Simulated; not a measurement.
The cell is a 12-atom cell of SiO₂ built on polar orthorhombic HfO2 (relaxed group Pbcn); cell and atoms were relaxed with r2SCAN. It is orthorhombic, Pbcn (No. 60); conventional cell a = 4.071 Å, b = 5.030 Å, c = 4.483 Å, 7.65 Å³ an atom. Si has 6 O at 1.76–1.82 Å; O has 3 Si at 1.76–1.82 Å.

```cif
data_structure
_symmetry_space_group_name_H-M 'Pbcn'
_symmetry_Int_Tables_number 60
_cell_length_a 4.0715
_cell_length_b 5.0300
_cell_length_c 4.4829
_cell_angle_alpha 90.000
_cell_angle_beta 90.000
_cell_angle_gamma 90.000
_cell_volume 91.81
loop_
_atom_site_label
_atom_site_type_symbol
_atom_site_symmetry_multiplicity
_atom_site_Wyckoff_symbol
_atom_site_fract_x
_atom_site_fract_y
_atom_site_fract_z
_atom_site_occupancy
Si1 Si 4 c 0.00000 0.65189 0.75000 1
O1 O 8 d 0.76881 0.38207 0.91961 1
```

The questions ask for values computed with an electronic-structure code on this geometry. No spin polarisation and no zero-point or thermal motion; the cell was built from a prototype and may be hypothetical.

Q: Is there a gap with r2SCAN, and of what kind?

A: The r2SCAN gap is direct at Γ: 6.75 eV.

Q: Estimate the gap with PBE on 6×6×6.

A: PBE gives a direct gap of 5.81 eV at Γ. The gap differs by -0.94 eV from r2SCAN's.

Q: What does HSE06 give for the gap (4×4×4 mesh)?

A: The HSE06 gap is direct at Γ: 7.86 eV. The gap differs by +1.11 eV from r2SCAN's.

Q: What does PBE0 give for the gap (4×4×4 mesh)?

A: With PBE0 the gap is 8.63 eV and direct, at Γ. The gap differs by +1.88 eV from r2SCAN's.

The meshes of the hybrids are coarse, so their gaps aren't converged to the digits shown.

Wall times with 12 atoms in the input: PBE band structure, 2.3 s; r2SCAN single point, 4.7 s; r2SCAN relaxation, 5.3 s; PBE relaxation, 15 s; HSE06 single point, 30 s; PBE0 single point, 37 s. They ran on one NVIDIA H100 GPU, with 2 threads of AMD EPYC 7R13 (Zen 3). Each time covers all that its run computed. The hosts were shared, so the times are rough. The program was a development build.
